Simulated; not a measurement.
# Ti started on a Si site and an O vacancy, 6.68 Å apart on the ideal sites in α-quartz SiO2, 71 atoms, charge 0

All numbers come from an electronic-structure code (PAW, plane waves, no spin–orbit coupling) at the single k point (¼, ¼, ¼) without its symmetry partners. The atoms were relaxed with PBEsol in a fixed cell; other functionals are single points on those atoms unless said otherwise. The valence top and gap of the host come from its small cell on a dense mesh, with the band extrema sought between the mesh points, lined up by the mean potential, PBEsol gap 5.72 eV, r²SCAN gap 6.49 eV.

Cell: a = 9.902 Å, b = 9.902 Å, c = 10.886 Å, α = 90.00°, β = 90.00°, γ = 120.00°.

Nearest atoms after relaxation, from the placed atom (for vacancies from the middle of the vacant sites): O at 1.79 Å, O at 1.80 Å, O at 1.80 Å, O at 1.80 Å, Si at 3.19 Å, Si at 3.19 Å, Si at 3.20 Å, Si at 3.21 Å.

Chemical potentials μ are those of reference phases of the elements at zero temperature by the same functional (the usual solids, diamond for C, grey Sn, and the molecules H2, N2, O2, F2, Cl2, Br2 and S8).

| functional | E(defect) − E(host) − Σ nμ + q·E_VBM (eV) | monopole (eV) | alignment (eV) | formation energy at E_F = VBM (eV) | moment (μB) | wall time, shared host |
| --- | --- | --- | --- | --- | --- | --- |
| PBEsol | 5.03 | 0.00 | 0.00 | 5.03 | 0 (no spin) | 17 s on NVIDIA H100 (relaxation) |

Question: Estimate the formation energy and moment that r²SCAN gives on these atoms.

Answer: 5.35 eV at E_F = VBM, moment 0 (no spin).

r²SCAN one-electron levels near the gap (the ten most localised at most), from the host's valence top:

| level (eV) | spin | filling | atoms sharing it | element of the atom with most weight |
| --- | --- | --- | --- | --- |
| -0.22 | both | 2.00 | 24.7 | spread |
| -0.16 | both | 2.00 | 35.1 | spread |
| -0.10 | both | 2.00 | 35.9 | spread |
| -0.07 | both | 2.00 | 24.1 | spread |
| 0.54 | both | 2.00 | 8.1 | Si |
| 5.16 | both | 0.00 | 1.8 | Ti |
| 5.21 | both | 0.00 | 1.7 | Ti |
| 6.10 | both | 0.00 | 2.0 | Ti |
| 6.30 | both | 0.00 | 2.1 | Ti |
| 6.48 | both | 0.00 | 2.2 | Ti |

All elements are taken at their own reference at once; growth conditions shift these energies, within the limits that competing phases set.

The runs had no spin; a d shell or close levels can favour a state with a moment.

One k point and a cell of this size can leave errors of several tenths of an eV in such numbers.
